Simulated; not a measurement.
Method: PBEsol, no spin polarisation; PAW, plane waves to 420 eV, 7×7×4 Γ-centred mesh, fermi-dirac occupations (width 0.1 eV), atoms fixed.

Computed maps in the lattice plane spanned by a (left to right, 3.71 Å, 11 points from zero) and c (bottom to top, 6.55 Å, 20 points from zero), 90° apart, at height 0.712 along b. The fields are smooth PAW ones with compensation charges, not the true ones near nuclei.

Valence density. Digits on a logarithmic scale: 0 up to 0.03 e/Å³, each further digit a factor of 1.6, 9 from 1.3 e/Å³ up:
```
58987897544
58987897544
57998997544
56899986444
45678764444
44455544444
43344433444
44333334455
65444445777
87544457899
98644468988
98643469977
98643468988
97544458999
76444446788
54444444566
44444444444
44556554444
45788875444
57899986444
```

ELF. Ten even steps from '0' (0.00) to '9' (0.83):
```
38920398211
39900198211
28941697211
14899983132
21489731244
21134311233
11233311111
11256421122
53256423687
97334348999
99422259833
79511169500
89411159700
98212138988
73123214899
21122211243
11111111121
21233321233
23689863233
27998996222
```

Problem. The cell is ThN. Which atoms lie within 0.2 Å of this plane, and where (fractions of a and c)?

Solution. Th at (0.36, 0.91), Th at (0.85, 0.39). The whole cell:
```yaml
crystal:
  lattice:
    - [0.00000, 3.71120, 0.00000]
    - [6.55617, -1.85560, 0.00000]
    - [0.53811, 0.00000, -6.52702]
  atoms:
    - { symbol: N, position: [0.02210, 0.04420, 0.91670] }
    - { symbol: N, position: [0.97790, 0.95580, 0.08330] }
    - { symbol: Th, position: [0.35590, 0.71180, 0.90800] }
    - { symbol: Th, position: [0.64410, 0.28820, 0.09200] }
    - { symbol: N, position: [0.24410, 0.48820, 0.25140] }
    - { symbol: N, position: [0.75590, 0.51180, 0.74860] }
    - { symbol: Th, position: [0.15400, 0.30800, 0.60740] }
    - { symbol: Th, position: [0.84600, 0.69200, 0.39260] }
```

Origin: a known structure type with other elements, at an estimated volume, so it need not be a known compound. Caveats: many states at the Fermi level without spin polarisation, so a magnetic state may lie lower; atoms or cell far from equilibrium.

Run time: the run behind this (8 atoms in its input) took 2.1 min on one thread (processor not recorded). The program was a development build.
